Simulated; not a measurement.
**Question.** Write an input for a single-point calculation of HoSb with PBE (scalar-relativistic), a cutoff of 420 eV (density cutoff 4 times that), a Γ-centred 10×10×10 mesh and Gaussian smearing of 0.05 eV, without spin polarisation. Forces, stress and eigenvalues are wanted. The structure:
```
CELL_PARAMETERS angstrom
0.0000000000 3.1280879851 3.1280879851
3.1280879851 0.0000000000 3.1280879851
3.1280879851 3.1280879851 0.0000000000
ATOMIC_POSITIONS crystal
Ho 0.5000000000 0.5000000000 0.5000000000
Sb 0.0000000000 0.0000000000 0.0000000000
```

**Answer.** 
```yaml
crystal:
  lattice:
    - [0.0, 3.1280879851, 3.1280879851]
    - [3.1280879851, 0.0, 3.1280879851]
    - [3.1280879851, 3.1280879851, 0.0]
  atoms:
    - { symbol: Ho, position: [0.5, 0.5, 0.5] }
    - { symbol: Sb, position: [0.0, 0.0, 0.0] }
basis:
  ecutwfc: 420
  ecutrho_ratio: 4
kpoints:
  mp_grid: { grid: [10, 10, 10] }
hamiltonian:
  xc: pbe
scf:
  occupations: { method: gaussian, width: 0.05 }
output:
  forces: true
  stress: true
  eigenvalues: true
```

Launched as:
```sh
dft run input.yaml --threads 2 --pin off --max-ram 2662MiB --backend cpu --events-out ev --progress --plain --runs-dir out
```

Run as written, it has 36 valence electrons, 1243 plane waves at Γ, 48 symmetry operations and 47 irreducible k-points; it took 13 SCF iterations in all. Cost: 5.2 s on 2 threads of Arm Neoverse N1, on a shared host, peak memory 0.38 GiB.

The start was a prototype's sites filled with these elements; the Crystallography Open Database holds the compound in this structure.

This is a comparison run: without spin polarisation an open f shell isn't in its ground state, so the input isn't a model for production.
